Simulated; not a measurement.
## Two states of Gd₂Mo₂C₃

```xyz
7
Lattice="5.9938 0.0000 0.0000 3.0480 5.9396 0.0000 0.0000 0.0000 14.0278" Properties=species:S:1:pos:R:3 pbc="T T T"
Gd    3.5505    1.6855    1.1936
Gd    4.7660    5.3478    0.4926
Mo    6.7089    2.3198    0.6440
Mo    7.6420    4.7378    1.4771
C     5.8411    5.5997    2.6071
C     7.3322    2.7551    2.3612
C     5.6216    0.6262    1.0456
```

Single point with PBE, with U_eff = 0.53 eV on Mo d (all-electron-ortho-atomic projectors). Cutoff 420 eV, PAW datasets, 4×3×1 (shifted by 0, 0.5, 0 steps) k mesh, fermi-dirac filling (width 0.1 eV).

State A: Gd1 up, Gd2 up (collinear spin). State B: Gd1 up, Gd2 down, Mo4 up (collinear spin).

**Question.** Compare the two self-consistent states.

**Answer.** State A is lower by 2.6 meV an atom at zero smearing. So small a gap isn't resolved on this mesh where a state is a metal.

```tsv
state	free energy (meV/atom)	largest moment in a small sphere (μB)	net moment (μB/cell)	gap on mesh (eV)	pressure (GPa)	largest force (eV/Å)
A	0.0	6.85	14.41	metal	-2.0	4.77
B	2.6	6.82	0.02	metal	-1.9	4.66
```

Origin: a slab in vacuum, so it need not be a known compound. Caveats: the exchange-correlation potential is rough where the density is thin; the k mesh is coarse if the cell is a metal; atoms or cell far from equilibrium; stress is the mean over slab and vacuum.

Time and hardware: of two timed runs behind this (inputs of 7 atoms), the shorter took 3.7 min of wall time and the longer 3.8 min, on one thread (processor not recorded). The program was a development build.
